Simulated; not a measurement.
# TlCl: reading a single point

```
Cl Tl
1.0
     0.00000    3.85567    3.85567
     3.85567    0.00000    3.85567
     3.85567    3.85567    0.00000
Cl Tl
2 2
Direct
  0.12500 0.12500 0.12500
  0.87500 0.87500 0.87500
  0.37500 0.37500 0.37500
  0.62500 0.62500 0.62500
```

Level: PBEsol, no spin polarisation; 420 eV; 6×6×6 Γ-centred mesh; fermi-dirac occupations (width 0.1 eV); the program, fixed geometry.

Question: Which orbitals make up the band edges?

Answer: Within 0.7 eV of the edges, the states project mainly on Cl p (92 %) below the gap and on Tl p (78 %) and Cl p (16 %) above it.

Question: Is it stable against the elements?

Answer: -0.67 eV an atom against the elements' usual phases (free molecules for gases, crystals otherwise, with no correction for O₂ or N₂), so it is bound against them; other compounds may still compete. Relaxing would lower it.

Question: Metal or insulator? Give the gap.

Answer: The gap is 2.02 eV, indirect (the least direct gap found is 2.05 eV).

Question: What does the stress say?

Answer: The pressure is -2.5 GPa (compression positive), so with the atoms held at these fractions the cell would first shrink.

Question: Give the Bader charges.

Answer: Bader charges in e: Tl +0.66, Cl -0.66. In the mean Tl gives up most and Cl takes most.

Origin: a known structure type with other elements, at an estimated volume, so it need not be a known compound. Caveats: no spin-orbit coupling, which can shift this gap by tenths of an eV.

Cost: the run behind this (4 atoms in its input) needed 22 s (wall time) on one thread (processor not recorded). The program was a development build.
